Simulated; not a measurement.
**LiYTl2Cl6 (element-swapped structure): how the settings move a single-point run**

Aim: see which settings change the result for LiYTl2Cl6 (element-swapped structure), by how much, and at what cost.

Computed with an electronic-structure code (reference: DFT PBE, plane waves, PAW, scalar-relativistic, no spin polarisation, unless a step's input says otherwise).

1 further run of the same task is left out (set aside as unsound or not needed).

## (1) The structure to begin with

The structure is cubic, space group Fm-3m (No. 225). Conventional cell: a = 9.912 Å, b = 9.912 Å, c = 9.912 Å, α = 90.00°, β = 90.00°, γ = 90.00°. Y (site symmetry m-3m) is surrounded by 6 Cl at 2.48 Å. Around Cl (site symmetry 4mm) lie 1 Li at 2.47 Å and 1 Y at 2.48 Å and 4 Tl at 3.50 Å. Li (site symmetry m-3m) is surrounded by 6 Cl at 2.47 Å. Tl (site symmetry -43m) is surrounded by 12 Cl at 3.50 Å.

Coordinates:

```cif
data_structure
_symmetry_space_group_name_H-M 'Fm-3m'
_symmetry_Int_Tables_number 225
_cell_length_a 9.9115
_cell_length_b 9.9115
_cell_length_c 9.9115
_cell_angle_alpha 90.000
_cell_angle_beta 90.000
_cell_angle_gamma 90.000
_cell_volume 973.70
loop_
_atom_site_label
_atom_site_type_symbol
_atom_site_symmetry_multiplicity
_atom_site_Wyckoff_symbol
_atom_site_fract_x
_atom_site_fract_y
_atom_site_fract_z
_atom_site_occupancy
Y1 Y 4 a 0.00000 0.00000 0.00000 1
Cl1 Cl 24 e 0.25046 0.00000 0.00000 1
Li1 Li 4 b 0.50000 0.00000 0.00000 1
Tl1 Tl 8 c 0.25000 0.75000 0.75000 1
```

## (2) The reference run

File input.yaml:

```yaml
crystal:
  lattice:
    - [0.0, 4.955769, 4.955769]
    - [4.955769, 0.0, 4.955769]
    - [4.955769, 4.955769, 0.0]
  atoms:
    - { symbol: "Y", position: [0.0, 0.0, 0.0] }
    - { symbol: Cl, position: [0.74954, 0.25046, 0.25046] }
    - { symbol: Cl, position: [0.25046, 0.74954, 0.25046] }
    - { symbol: Cl, position: [0.25046, 0.74954, 0.74954] }
    - { symbol: Cl, position: [0.74954, 0.25046, 0.74954] }
    - { symbol: Cl, position: [0.25046, 0.25046, 0.74954] }
    - { symbol: Cl, position: [0.74954, 0.74954, 0.25046] }
    - { symbol: Li, position: [0.5, 0.5, 0.5] }
    - { symbol: Tl, position: [0.25, 0.25, 0.25] }
    - { symbol: Tl, position: [0.75, 0.75, 0.75] }
  symmetry: { tolerance: 0.0003 }
kpoints:
  mp_grid: { grid: [3, 3, 3], shift: [0, 0, 0] }
magnetization:
  spin_polarized: false
scf:
  occupations: { method: fermi_dirac, width: 0.0394 }
hamiltonian:
  pseudopotentials: { kind: paw }
  xc: pbe
basis:
  ecutwfc: 420
output:
  forces: true
  stress: true
  eigenvalues: true
  write_density: true
  write_potential: true
  elf: true
  volumetric_format: npy
```

Command:

```sh
$ dft run input.yaml --threads 1 --pin off --max-ram 2560MiB --backend cpu --events-out ev --progress --plain --runs-dir out
```

Log (excerpt; [...] marks lines left out):

```text
Warning: RAYON_NUM_THREADS=1 ignored (pool sized by the plan → 1); use --threads N
[...]
Pseudopotentials: kind: paw
Pseudopotential: Y, paw, valence charge 11, recommended cutoff 420 eV (normal), Y.paw
Pseudopotential: Cl, paw, valence charge 7, recommended cutoff 420 eV (normal), Cl.paw
Pseudopotential: Li, paw, valence charge 3, recommended cutoff 420 eV (normal), Li.paw
Pseudopotential: Tl, paw, valence charge 13, recommended cutoff 420 eV (normal), Tl.paw
Functional definition: PBE
[...]
Crystal: 10 atoms, lattice volume = 243.424 Å³
Basis set: ecut = 420 eV, 4693 PW (Γ), exchange–correlation on 96×96×96 points (8 copies of the dense FFT grid, shifted against one another)
Bands: 51, of which v1, the nominal top of the filled ones, is band 41 counted from 1 (40 counted from 0)
Symmetry: 48 space group operations
Space group: Fm-3m (ITA 225), of the structure as read, at distance tolerance 1.9e-3 Å
k-points: 4 of 27
[...]
SCF iter   1: F=—  HF=-33434.966995 eV  |F-HF|=—  |Δ(HF+E_count)|=         —  Δρ=8.46e-4  dr2=7.10e-3  ethr=1.77e-3  ⟨swp⟩=7.5  Hψ=879  notcnv=0
[...]
SCF iter   6: F=-33434.964268 eV  HF=-33434.964268 eV  |F-HF|=4.75e-9  |Δ(HF+E_count)|=   4.22e-7  Δρ=1.78e-6  dr2=6.97e-9  ethr=1.22e-10  ⟨swp⟩=13.2  Hψ=1409  notcnv=0
[...]
SCF converged after 6 iterations
Free energy (F): -33434.964268 eV
[...]
E sigma→0 (E₀):  -33434.964268 eV
Fermi energy:    6.159392 eV
[...]
--- Forces (eV/Å), atoms counted from 1 ---
  atom   1  Y     -0.00000000     0.00000000    -0.00000000
  atom   2  Cl     1.25479643    -0.00000000    -0.00000000
  atom   3  Cl     0.00000000     1.25479643     0.00000000
  atom   4  Cl    -1.25479643     0.00000000     0.00000000
  atom   5  Cl     0.00000000    -1.25479643     0.00000000
  atom   6  Cl     0.00000000     0.00000000     1.25479643
  atom   7  Cl    -0.00000000    -0.00000000    -1.25479643
  atom   8  Li     0.00000000    -0.00000000    -0.00000000
[...]
--- Stress (GPa, compression-positive) ---
        6.602205       0.000000       0.000000
        0.000000       6.602205      -0.000000
        0.000000       0.000000       6.602205
  P = ⅓ Tr σ = 6.6022 GPa (66.022 kbar)
--- Band table (eV) ---
[...]
```

Wall time 3 s (1 thread of Intel Xeon Platinum 8488C (Sapphire Rapids), shared host); peak memory 0.54 GiB.

## (3) Changed: mp_grid.grid [1, 1, 1], mixing.algorithm broyden, mixing.beta 0.5, eigensolver.kind davidson, basis.precision f64

Edit input.yaml of step 2 so:

```diff
@@ -18,3 +18,3 @@
 kpoints:
-  mp_grid: { grid: [3, 3, 3], shift: [0, 0, 0] }
+  mp_grid: { grid: [1, 1, 1], shift: [0, 0, 0] }
 magnetization:
@@ -23,2 +23,4 @@
   occupations: { method: fermi_dirac, width: 0.0394 }
+  mixing: { algorithm: broyden, beta: 0.5 }
+  eigensolver: { kind: davidson }
 hamiltonian:
@@ -28,2 +30,3 @@
   ecutwfc: 420
+  precision: f64
 output:
@@ -32,5 +35 @@
   eigenvalues: true
-  write_density: true
-  write_potential: true
-  elf: true
-  volumetric_format: npy
```

Command:

```sh
$ dft run input.yaml --threads 1 --pin off --max-ram 2560MiB --backend cpu --events-out ev --progress --plain --runs-dir out
```

Log (excerpt; [...] marks lines left out):

```text
Warning: RAYON_NUM_THREADS=1 ignored (pool sized by the plan → 1); use --threads N
[...]
[... 6 set-up lines as earlier in the session ...]
[...]
Crystal: 10 atoms, lattice volume = 243.424 Å³
Basis set: ecut = 420 eV, 4693 PW (Γ), exchange–correlation on 96×96×96 points (8 copies of the dense FFT grid, shifted against one another)
Bands: 51, of which v1, the nominal top of the filled ones, is band 41 counted from 1 (40 counted from 0)
[... 2 set-up lines as earlier in the session ...]
[...]
Stability not checked: this state was not tested for a lower state beside it, because the mixer in use, unlike msr1, does not test its closes by its own steps (another_mixer; see scf.mixing.algorithm and scf.lower_state_search)
Free energy (F): -33435.751281 eV
[...]
E sigma→0 (E₀):  -33435.751281 eV
Fermi energy:    6.395020 eV
[...]
--- Forces (eV/Å), atoms counted from 1 ---
  atom   1  Y      0.00000000    -0.00000000     0.00000000
  atom   2  Cl     1.16206906    -0.00000000    -0.00000000
  atom   3  Cl     0.00000000     1.16206906    -0.00000000
  atom   4  Cl    -1.16206906    -0.00000000     0.00000000
  atom   5  Cl     0.00000000    -1.16206906     0.00000000
  atom   6  Cl     0.00000000    -0.00000000     1.16206906
  atom   7  Cl     0.00000000    -0.00000000    -1.16206906
  atom   8  Li     0.00000000    -0.00000000    -0.00000000
[...]
--- Stress (GPa, compression-positive) ---
        5.152743      -0.000000       0.000000
        0.000000       5.152743       0.000000
        0.000000       0.000000       5.152743
  P = ⅓ Tr σ = 5.1527 GPa (51.527 kbar)
--- Band table (eV) ---
[...]
```

Wall time 1.6 s (1 thread of Intel Xeon Platinum 8488C (Sapphire Rapids), shared host); peak memory 0.47 GiB.

Changing the k-point mesh, mixing, solver and arithmetic precision moves the energy by -78.7 meV/atom, and the pressure goes from 6.6 to 5.2 GPa, the gap on the mesh goes from 4.71 to 5.06 eV and the largest force goes from 1.25 to 1.16 eV/Å. The energy is not variational in the mesh, so the sign tells nothing. Of the settings changed, the mesh is the one that moves energies this far. A gap read on a mesh depends on which points the mesh holds, and a coarse mesh shifts the density too. The variant is not converged in its settings.

## (4) Variant: occupations.method gaussian, occupations.width 0.001

Edit input.yaml of step 2 so:

```diff
@@ -22,3 +22,3 @@
 scf:
-  occupations: { method: fermi_dirac, width: 0.0394 }
+  occupations: { method: gaussian, width: 0.001 }
 hamiltonian:
@@ -32,5 +32 @@
   eigenvalues: true
-  write_density: true
-  write_potential: true
-  elf: true
-  volumetric_format: npy
```

Command:

```sh
$ dft run input.yaml --threads 1 --pin off --max-ram 2560MiB --backend cpu --events-out ev --progress --plain --runs-dir out
```

Log (excerpt; [...] marks lines left out):

```text
Warning: RAYON_NUM_THREADS=1 ignored (pool sized by the plan → 1); use --threads N
[...]
[... 6 set-up lines as earlier in the session ...]
[...]
Crystal: 10 atoms, lattice volume = 243.424 Å³
Basis set: ecut = 420 eV, 4693 PW (Γ), exchange–correlation on 96×96×96 points (8 copies of the dense FFT grid, shifted against one another)
Bands: 51, of which v1, the nominal top of the filled ones, is band 41 counted from 1 (40 counted from 0)
[... 2 set-up lines as earlier in the session ...]
[...]
SCF iter   6: F=-33434.964268 eV  HF=-33434.964268 eV  |F-HF|=4.68e-9  |Δ(HF+E_count)|=   3.91e-7  Δρ=1.74e-6  dr2=6.74e-9  ethr=1.22e-10  ⟨swp⟩=5.0  Hψ=789  notcnv=0
[...]
SCF converged after 6 iterations
Free energy (F): -33434.964268 eV
[...]
E sigma→0 (E₀):  -33434.964268 eV
Fermi energy:    6.178891 eV
[...]
--- Forces (eV/Å), atoms counted from 1 ---
  atom   1  Y     -0.00000000     0.00000000     0.00000000
  atom   2  Cl     1.25479817     0.00000000     0.00000000
  atom   3  Cl    -0.00000000     1.25479817     0.00000000
  atom   4  Cl    -1.25479817     0.00000000     0.00000000
  atom   5  Cl    -0.00000000    -1.25479817     0.00000000
  atom   6  Cl     0.00000000     0.00000000     1.25479817
  atom   7  Cl     0.00000000    -0.00000000    -1.25479817
  atom   8  Li     0.00000000    -0.00000000    -0.00000000
[...]
--- Stress (GPa, compression-positive) ---
        6.602208       0.000000       0.000000
       -0.000000       6.602208       0.000000
        0.000000       0.000000       6.602208
  P = ⅓ Tr σ = 6.6022 GPa (66.022 kbar)
--- Band table (eV) ---
[...]
```

Wall time 2.4 s (1 thread of Intel Xeon Platinum 8488C (Sapphire Rapids), shared host); peak memory 0.54 GiB.

The changed input (smearing) leaves the energy the same to the digits printed.

## (5) Changing settings: mp_grid.shift [0.5, 0.5, 0.5]

Edit input.yaml of step 2 so:

```diff
@@ -18,3 +18,3 @@
 kpoints:
-  mp_grid: { grid: [3, 3, 3], shift: [0, 0, 0] }
+  mp_grid: { grid: [3, 3, 3], shift: [0.5, 0.5, 0.5] }
 magnetization:
@@ -32,5 +32 @@
   eigenvalues: true
-  write_density: true
-  write_potential: true
-  elf: true
-  volumetric_format: npy
```

Command:

```sh
$ dft run input.yaml --threads 1 --pin off --max-ram 2560MiB --backend cpu --events-out ev --progress --plain --runs-dir out
```

Log (excerpt; [...] marks lines left out):

```text
Warning: crystal.symmetry: narrowed to the stabiliser of the k-point mesh — unitary ops 48 → 12; excluded 36 operations that carry a point of the 3×3×3 mesh (shift [0.5, 0.5, 0.5]) off the mesh (the run samples exactly the mesh kpoints.mp_grid names, as under crystal.symmetry.detect: [...]
Warning: RAYON_NUM_THREADS=1 ignored (pool sized by the plan → 1); use --threads N
[...]
[... 6 set-up lines as earlier in the session ...]
[...]
Crystal: 10 atoms, lattice volume = 243.424 Å³
Basis set: ecut = 420 eV, 4693 PW (Γ), exchange–correlation on 96×96×96 points (8 copies of the dense FFT grid, shifted against one another)
[...]
SCF iter   1: F=—  HF=-33434.965701 eV  |F-HF|=—  |Δ(HF+E_count)|=         —  Δρ=8.44e-4  dr2=7.16e-3  ethr=1.77e-3  ⟨swp⟩=7.3  Hψ=1322  notcnv=0
[...]
SCF iter   6: F=-33434.962974 eV  HF=-33434.962974 eV  |F-HF|=5.76e-9  |Δ(HF+E_count)|=   4.07e-7  Δρ=1.73e-6  dr2=6.62e-9  ethr=1.22e-10  ⟨swp⟩=5.3  Hψ=1198  notcnv=0
[...]
SCF converged after 6 iterations
Free energy (F): -33434.962974 eV
[...]
E sigma→0 (E₀):  -33434.962974 eV
Fermi energy:    6.023007 eV
[...]
--- Forces (eV/Å), atoms counted from 1 ---
  atom   1  Y     -0.00000000     0.00000000     0.00000000
  atom   2  Cl     1.25484132     0.00024440     0.00024440
  atom   3  Cl     0.00024440     1.25484132     0.00024440
  atom   4  Cl    -1.25484132    -0.00024440    -0.00024440
  atom   5  Cl    -0.00024440    -1.25484132    -0.00024440
  atom   6  Cl     0.00024440     0.00024440     1.25484132
  atom   7  Cl    -0.00024440    -0.00024440    -1.25484132
  atom   8  Li     0.00000000    -0.00000000     0.00000000
[...]
--- Stress (GPa, compression-positive) ---
        6.608137       0.006319       0.006319
        0.006319       6.608137       0.006319
        0.006319       0.006319       6.608137
  P = ⅓ Tr σ = 6.6081 GPa (66.081 kbar)
--- Band table (eV; the first three rows and the last of 6) ---
[...]
```

Run time: 3 s. Hardware: 1 thread of Intel Xeon Platinum 8488C (Sapphire Rapids), shared host; peak memory 0.55 GiB.

Changing the k-point mesh moves the energy by +0.1 meV/atom, and the gap on the mesh goes from 4.71 to 4.45 eV. Sampling errors of the energy have no fixed sign. A gap read on a mesh depends on which points the mesh holds, and a coarse mesh shifts the density too.

## (6) Comparison

| run | ending | energy change | pressure (GPa) | gap (eV) | force (eV/Å) | cycles | time |
| --- | --- | --- | --- | --- | --- | --- | --- |
| reference | converged | 0 | 6.6 | 4.71 | 1.25 | 6 | 3 s |
| 1: mp_grid.grid [1, 1, 1], mixing.algorithm broyden, mixing.beta 0.5, eigensolver.kind davidson, basis.precision f64 | converged | -78.7 meV/atom | 5.2 | 5.06 | 1.16 | 8 | 1.6 s |
| 2: occupations.method gaussian, occupations.width 0.001 | converged | 0.0 meV/atom (σ→0) | 6.6 | 4.71 | 1.25 | 6 | 2.4 s |
| 3: mp_grid.shift [0.5, 0.5, 0.5] | converged | +0.1 meV/atom | 6.6 | 4.45 | 1.25 | 6 | 3 s |

Times don't compare one to one where runs were asked for different outputs or read a saved state (see the inputs); cycles may leave out searches for a lower state.

Residual by cycle in the longest SCF loop of each run; runs are numbered as in the table. The quantity is the density residual dr2, in eV.

```csv
cycle,reference,run 1,run 2,run 3
1,0.0071,0.0669,0.00709,0.00716
2,7.6e-4,0.0195,7.6e-4,7.7e-4
3,4.3e-5,0.00308,4.3e-5,4.2e-5
4,3.8e-6,2.5e-4,3.6e-6,3.5e-6
5,2.7e-7,2.8e-5,2.5e-7,2.4e-7
6,7.0e-9,4.2e-6,6.7e-9,6.6e-9
7,-,1.8e-6,-,-
8,-,7.3e-8,-,-
```

What this shows: The gap of the reference lacks spin-orbit coupling, though the cell holds Tl.

The reference is no final answer either: spin-orbit coupling, which can shrink the gap with elements this heavy, is left out; the structure is made up and not relaxed.

The gaps are Kohn-Sham values of a semilocal functional, not quasiparticle or optical gaps. Such gaps usually fall short of the measured ones; spin-orbit coupling, left out here, narrows gaps with Tl, so the two errors partly cancel.
